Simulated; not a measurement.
input.yaml

```yaml
crystal:
  lattice:
    - [-1.2447224979, 1.2447224979, 1.2447224979]
    - [1.2447224979, -1.2447224979, 1.2447224979]
    - [1.2447224979, 1.2447224979, -1.2447224979]
  atoms:
    - { symbol: Be, position: [0.0, 0.0, 0.0] }
hamiltonian:
  xc: rpbe
  pseudopotentials:
    kind: paw
    paw:
      Be: "pseudopotentials/Be.paw"
basis:
  ecutwfc: 420
  fft_grid_basis: typed
kpoints:
  mp_grid: { grid: [20, 20, 20], shift: [0, 0, 0] }
magnetization:
  spin_polarized: false
scf:
  occupations: { method: fermi_dirac, width: 0.1 }
  lower_state_search: "off"
output:
  stress: true
```

Output

```
Engine: dft, aarch64-unknown-linux-gnu
Pseudopotentials: kind: paw
Pseudopotential: Be, paw, valence charge 2, recommended cutoff 420 eV (normal) 
Functional definition: RPBE
  parameter kappa = 0.804
  parameter beta = 0.06672455060314922
  exchange = rpbe_x(kappa = kappa, mu = beta*pi^2/3)
  correlation = pbe_c(beta = beta)
Crystal: 1 atoms, lattice volume = 7.714 Å³
Basis set: ecut = 420 eV, 141 PW (Γ)
Bands: 5, of which v1, the nominal top of the filled ones, is band 1 counted from 1 (0 counted from 0)
Symmetry: 48 space group operations
Space group: Im-3m (ITA 229), of the structure as read, at distance tolerance 2.0e-5 Å
k-points: 256 of 8000
Non-local potential: Be, projectors of the file, l = 0: 2, l = 1: 2, l = 2: 1
PAW form: soft (Blöchl's): semilocal exchange-correlation on the pseudo side does not see the compensation charge
PAW frozen core: Be, regenerated for the run's functional, and the local potential with it (the file was generated under x = pbe(κ = 0.804, μ = 0.2195149727645171), c = pbe(β = 0.06672455060314922))
PAW one-centre angular grid: Be, 110 points (default); XC on 64 Gauss nodes
Initial density: superposition of atomic densities (neutral atoms: chi_scale 0, normalization atom), corrected by the library's trained network
Initial wavefunctions: pseudopotential atomic-orbital guess
Functional: x = rpbe, c = pbe(β = 0.06672455060314922)
SCF iter   1: F=—  HF=-93.577098 eV  |F-HF|=—  |Δ(HF+E_count)|=         —  Δρ=2.05e-3  dr2=2.09e-4  ethr=1.77e-3  ⟨swp⟩=4.5  Hψ=11722  notcnv=0
SCF iter   2: F=—  HF=-93.577126 eV  |F-HF|=—  |Δ(HF+E_count)|=   2.85e-5  Δρ=9.97e-4  dr2=4.90e-5  ethr=1.04e-5  ⟨swp⟩=1.1  Hψ=3351  notcnv=0
SCF iter   3: F=—  HF=-93.577115 eV  |F-HF|=—  |Δ(HF+E_count)|=   1.12e-5  Δρ=1.38e-5  dr2=6.47e-9  ethr=2.45e-6  ⟨swp⟩=1.0  Hψ=1368  notcnv=0
iter 4 did not close the SCF: its close was put off for the readings that it lacked (scf_convergence_deferred on its scf_iter line)
SCF iter   4: F=-93.577115 eV  HF=-93.577115 eV  |F-HF|=2.02e-10  |Δ(HF+E_count)|=   9.61e-9  Δρ=2.37e-6  dr2=1.39e-10  ethr=3.23e-10  ⟨swp⟩=2.0  Hψ=1657  notcnv=0
iter 5 did not close the SCF: its close was put off for the readings that it lacked (scf_convergence_deferred on its scf_iter line)
SCF iter   5: F=-93.577115 eV  HF=-93.577115 eV  |F-HF|=1.53e-12  |Δ(HF+E_count)|=  2.05e-10  Δρ=2.25e-7  dr2=1.13e-12  ethr=6.95e-12  ⟨swp⟩=1.6  Hψ=1539  notcnv=0
SCF iter   6: F=-93.577115 eV  HF=-93.577115 eV  |F-HF|=2.84e-14  |Δ(HF+E_count)|=  1.51e-12  Δρ=2.15e-8  dr2=1.57e-14  ethr=1.00e-12  ⟨swp⟩=1.0  Hψ=3160  notcnv=0
SCF 1 converged in 6 iterations: F = -93.577115 eV  dr2 = 1.57e-14
SCF converged after 6 iterations
Free energy (F): -93.577115 eV
Harris-Foulkes:  -93.577115 eV  (|F-HF|=2.84e-14)
Internal energy: -93.573047 eV  (E = F + TS)
E sigma→0 (E₀):  -93.575081 eV
Entropy (-TS):   -0.004068 eV (-4.068 meV/atom)
Fermi energy:    9.321307 eV
--- Per-component energies (eV) ---
  E_band       = 6.723356
  E_kinetic    = 21.386397
  E_local      = 3.315825  (includes V_loc(G=0)·N_el)
  E_nonlocal   = 4.178386
  E_hartree    = 0.023500
  E_xc         = -19.929130
  E_vxc        = -20.931586  (∫ρ·V_xc dr)
  E_paw        = -60.440873  (= ΣΔE_a)
  E_vpaw       = -1.272666  (= ΣTr[D̂ρ^β])
  E_aug_tail   = -0.000001  (compensation charges beyond the density's cutoff)
  E_ewald      = -42.100686
  E_core_change = -0.006466  (= ΣΔE_core)
  E_smearing   = -0.004068  (= −TS)
  E_closure    = 0.000000  (closes the sum)
  Σ components = -93.577115   (vs F -93.577115, Δ=0.00e0)
--- Stress (GPa, compression-positive) ---
        5.027091       0.000000       0.000000
        0.000000       5.027091       0.000000
        0.000000       0.000000       5.027091
  P = ⅓ Tr σ = 5.0271 GPa (50.271 kbar)
```

Timing: the RPBE equation of state behind this took 0.6 s (wall time) on 2 threads (processor not recorded). The program was a development build.
